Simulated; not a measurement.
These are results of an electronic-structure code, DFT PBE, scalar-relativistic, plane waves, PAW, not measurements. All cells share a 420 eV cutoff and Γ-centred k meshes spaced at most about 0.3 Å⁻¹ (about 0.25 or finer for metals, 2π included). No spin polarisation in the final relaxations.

Each of these unrelaxed guesses is relaxed in cell and atoms within its symmetry. A guess keeps its type if space group and coordination stay and the shape of the cell changes little (axis ratios within about 15 %, angles within 6°); the volume may change.

1. Be2CdS3

```cif
data_structure
_symmetry_space_group_name_H-M 'P-4m2'
_symmetry_Int_Tables_number 115
_cell_length_a 3.5913
_cell_length_b 3.5913
_cell_length_c 7.8707
_cell_angle_alpha 90.000
_cell_angle_beta 90.000
_cell_angle_gamma 90.000
_cell_volume 101.51
loop_
_atom_site_label
_atom_site_type_symbol
_atom_site_symmetry_multiplicity
_atom_site_Wyckoff_symbol
_atom_site_fract_x
_atom_site_fract_y
_atom_site_fract_z
_atom_site_occupancy
Be1 Be 2 g 0.00000 0.50000 0.73400 1
Cd1 Cd 1 a 0.00000 0.00000 0.00000 1
S1 S 1 b 0.50000 0.50000 0.00000 1
S2 S 2 g 0.00000 0.50000 0.38200 1
```

2. Ga3O2

```cif
data_structure
_symmetry_space_group_name_H-M 'Fmm2'
_symmetry_Int_Tables_number 42
_cell_length_a 7.1557
_cell_length_b 7.2798
_cell_length_c 6.6952
_cell_angle_alpha 90.000
_cell_angle_beta 90.000
_cell_angle_gamma 90.000
_cell_volume 348.76
loop_
_atom_site_label
_atom_site_type_symbol
_atom_site_symmetry_multiplicity
_atom_site_Wyckoff_symbol
_atom_site_fract_x
_atom_site_fract_y
_atom_site_fract_z
_atom_site_occupancy
Ga1 Ga 4 a 0.00000 0.00000 0.87800 1
Ga2 Ga 8 b 0.75000 0.25000 0.56333 1
O1 O 8 d 0.10663 0.00000 0.12237 1
```

3. Cd2I3

```cif
data_structure
_symmetry_space_group_name_H-M 'P-3m1'
_symmetry_Int_Tables_number 164
_cell_length_a 5.8842
_cell_length_b 5.8842
_cell_length_c 7.4029
_cell_angle_alpha 90.000
_cell_angle_beta 90.000
_cell_angle_gamma 120.000
_cell_volume 221.98
loop_
_atom_site_label
_atom_site_type_symbol
_atom_site_symmetry_multiplicity
_atom_site_Wyckoff_symbol
_atom_site_fract_x
_atom_site_fract_y
_atom_site_fract_z
_atom_site_occupancy
Cd1 Cd 2 d 0.33333 0.66667 0.19263 1
I1 I 2 d 0.33333 0.66667 0.69280 1
I2 I 1 a 0.00000 0.00000 0.00000 1
```

4. HgSbS

```cif
data_structure
_symmetry_space_group_name_H-M 'P4/mmm'
_symmetry_Int_Tables_number 123
_cell_length_a 3.7139
_cell_length_b 3.7139
_cell_length_c 5.2169
_cell_angle_alpha 90.000
_cell_angle_beta 90.000
_cell_angle_gamma 90.000
_cell_volume 71.96
loop_
_atom_site_label
_atom_site_type_symbol
_atom_site_symmetry_multiplicity
_atom_site_Wyckoff_symbol
_atom_site_fract_x
_atom_site_fract_y
_atom_site_fract_z
_atom_site_occupancy
Hg1 Hg 1 d 0.50000 0.50000 0.50000 1
Sb1 Sb 1 c 0.50000 0.50000 0.00000 1
S1 S 1 a 0.00000 0.00000 0.00000 1
```

**Question.** Which keep their type?

**Answer.** Guess 4 keeps its type.

```csv
guess,kept,start group,end group,V start (Å³/atom),V end,"b/a and c/a, end over start",nearest neighbours start,nearest neighbours end
1,no,P-4m2,P-4m2,16.9,22.9,"1.00, 1.51","Be 9, Cd 8, S 5/8","Be 1, Cd 4, S 1/4"
2,no,Fmm2,Fmm2,17.4,16.2,"1.05, 1.52","Ga 2, O 1","Ga 2, O 3"
3,no,P-3m1,P-3m1,44.4,38.5,"1.00, 2.02","Cd 8, I 5/12","Cd 6, I 3/6"
4,yes,P4/mmm,P4/mmm,24.0,29.9,"1.00, 1.08","Hg 2, S 4, Sb 6","Hg 2, S 4, Sb 6"
```

Neighbours count within 15 % of an atom's shortest distance; end groups are read at 0.02 Å (0.05 Å in metals).

Weakly bound directions are ill-defined at this level, which has no dispersion term (Be2CdS3 P-4m2, Cd2I3 P-3m1). These runs have no spin–orbit coupling, which can matter for Hg, I and Sb. In Ga3O2 Fmm2, Cd2I3 P-3m1, HgSbS P4/mmm an odd number of electrons in the primitive cell allows no gap without spin; a larger cell or a magnetic state could open one. Cells relaxed within their symmetry can be saddle points.

In counts of neighbours, a slash parts the counts of unlike sites.

Run times: 4 of the runs behind this (PBE cell relaxation; inputs of 3 to 6 atoms) needed 52 s to 5.4 min of wall time each, on one thread of various AMD EPYC, Arm Neoverse and Intel Xeon processors. Launch command: `dft run input.yaml --threads 1 --pin off --max-ram 2560MiB --backend cpu --events-out ev --progress --plain --runs-dir out`. The hosts were shared, so the times are rough. The program was a development build.
